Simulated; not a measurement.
The calculation used DFT PBE, scalar-relativistic, plane waves, PAW. All cells share a 420 eV cutoff and Γ-centred k meshes spaced at most about 0.3 Å⁻¹ (about 0.25 or finer for metals, 2π included). No spin polarisation.

All energies are static (0 K, no zero-point motion).

Question: Order these relaxed structures of CdHg2Se3 by energy, lowest first, with the energy over the lowest of them.
A. Space group P6_3mc (No. 186), hexagonal, a = 4.413 Å, c = 21.624 Å. Cd has 4 Se at 2.69–2.70 Å; Hg on its first site is surrounded by 4 Se at 2.71–2.72 Å; around Hg on its second site lie 4 Se at 2.70–2.72 Å; Se on its first site has 3 Cd at 2.69 Å and 1 Hg at 2.72 Å; 2 more sites not described.
B. Space group C2 (No. 5), monoclinic, a = 7.353 Å, b = 4.733 Å, c = 10.064 Å, β = 95.6°. Cd has 4 Se at 2.68–2.76 Å; around Hg lie 2 Se at 2.51–2.52 Å; around Se on a site of symmetry 2 lie 2 Hg at 2.52 Å; around Se on a site of symmetry 1 lie 1 Hg at 2.51 Å and 2 Cd at 2.68–2.76 Å.

Answer: A (0 meV/atom), B (40 meV/atom). Counting Se atoms around Cd and Hg (those within 1.25 times the shortest such distance or 1.15 times the sum of covalent radii): A has Cd 4, Hg 4; B has Cd 4, Hg 2. Both come from invented guesses. The lowest form computed isn't among them: it has Cd and Hg ordered on zinc blende sites, space group P3m1 (No. 156), 30.4 Å³/atom and lies 4 meV/atom below the best shown.

These runs have no spin–orbit coupling, which can matter for Hg. Cells relaxed within their symmetry can be saddle points. Some structure types and database cells were kept out of the candidates from the start, so a known form may be missing.
